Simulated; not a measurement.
## What DFT gives for YSb

```xyz
4
Lattice="-3.0460 0.0385 3.0772 3.1222 -0.1367 3.1535 -0.1751 6.0873 -0.0982" Properties=species:S:1:pos:R:3 pbc="T T T"
Y    -3.0119    0.0441    3.1093
Sb   -0.1329    2.7993    3.1602
Y    -0.1012    3.0431   -0.0092
Sb    0.1193    5.8889    2.9835
```

Single point with PBE, no spin polarisation. Cutoff 420 eV, PAW datasets, 4×4×3 (shifted by 0.5, 0, 0 steps) k mesh, fermi-dirac filling (width 0.1 eV).

(1) How is the charge shared?

(2) Describe some of the short contacts.

(3) Is the cell too large or too small?

(4) Is there a gap?

(5) What is the formation energy?

Origin: a cell with a point defect, so it need not be a known compound. Caveats: the k mesh is coarse if the cell is a metal; atoms or cell far from equilibrium.

Answers

(1) Bader charges in e: Y +1.12, Sb -1.12. In the mean Y gives up most and Sb takes most.

(2) Y–Sb at 2.86 Å: least valence density 0.31 e/Å³ and ELF 0.35 there. Sb–Sb at 3.03 Å: least valence density 0.24 e/Å³ and ELF 0.40 there. Y–Y at 3.04 Å: least valence density 0.24 e/Å³ and ELF 0.41 there. These are pseudo-fields; inside the PAW spheres they differ from the all-electron ones.

(3) The pressure is 4.7 GPa (compression positive), so with the atoms held at these fractions the cell would first expand; the forces are large, so a full relaxation may end otherwise. The principal stresses -1.4, 2.0, 13.5 GPa differ, so its shape would change too.

(4) It is a metal, with about 3.1 states/eV a cell as the mean within 0.25 eV of the Fermi level, mostly Y d (74 %).

(5) -0.30 eV an atom against the elements' usual phases (free molecules for gases, crystals otherwise, with no correction for O₂ or N₂), so it is bound against them; other compounds may still compete. Relaxing would lower it.

Timing: the run behind this (4 atoms in its input) took 32 s of wall time on 2 threads (processor not recorded). The program was a development build.
